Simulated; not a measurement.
Notes on K2NaInF6

```
K In Na F
1.0
     0.00000    4.33261    4.33261
     4.33261    0.00000    4.33261
     4.33261    4.33261    0.00000
K In Na F
2 1 1 6
Direct
  0.25000 0.25000 0.25000
  0.75000 0.75000 0.75000
  0.00000 0.00000 0.00000
  0.50000 0.50000 0.50000
  0.77100 0.22900 0.22900
  0.22900 0.77100 0.22900
  0.22900 0.77100 0.77100
  0.77100 0.22900 0.77100
  0.22900 0.22900 0.77100
  0.77100 0.77100 0.22900
```

Level: PBE, no spin polarisation; 420 eV; 5×5×5 Γ-centred mesh; gaussian occupations (width 0.0502 eV); the program, fixed geometry.

Question: Metal or insulator? Give the gap.

Answer: The gap is 5.66 eV, direct at the points sampled. A semilocal functional usually gives too small a gap.

Question: Is the cell too large or too small?

Answer: The pressure is 7.2 GPa (compression positive), so with the atoms held at these fractions the cell would first expand; the forces are large, so a full relaxation may end otherwise.

Question: What do density and ELF say about some of the short contacts?

Answer: In–F at 1.98 Å: least valence density 0.68 e/Å³ and ELF 0.16 there. Na–F at 2.35 Å: least valence density 0.11 e/Å³ and ELF 0.02 there, a closed-shell (ionic or weak) contact. K–F at 3.07 Å: least valence density 0.05 e/Å³ and ELF 0.02 there, a closed-shell (ionic or weak) contact. These are pseudo-fields; inside the PAW spheres they differ from the all-electron ones.

Question: Which element gives electrons and which takes them?

Answer: Bader charges in e: K +0.90, Na +0.90, In +2.12, F -0.80. In the mean In gives up most and F takes most.

Origin: a known structure type with other elements, at an estimated volume, so it need not be a known compound. Caveats: atoms or cell far from equilibrium.

The run behind this (10 atoms in its input) took 65 s (wall time) on one thread (processor not recorded). The program was a development build.
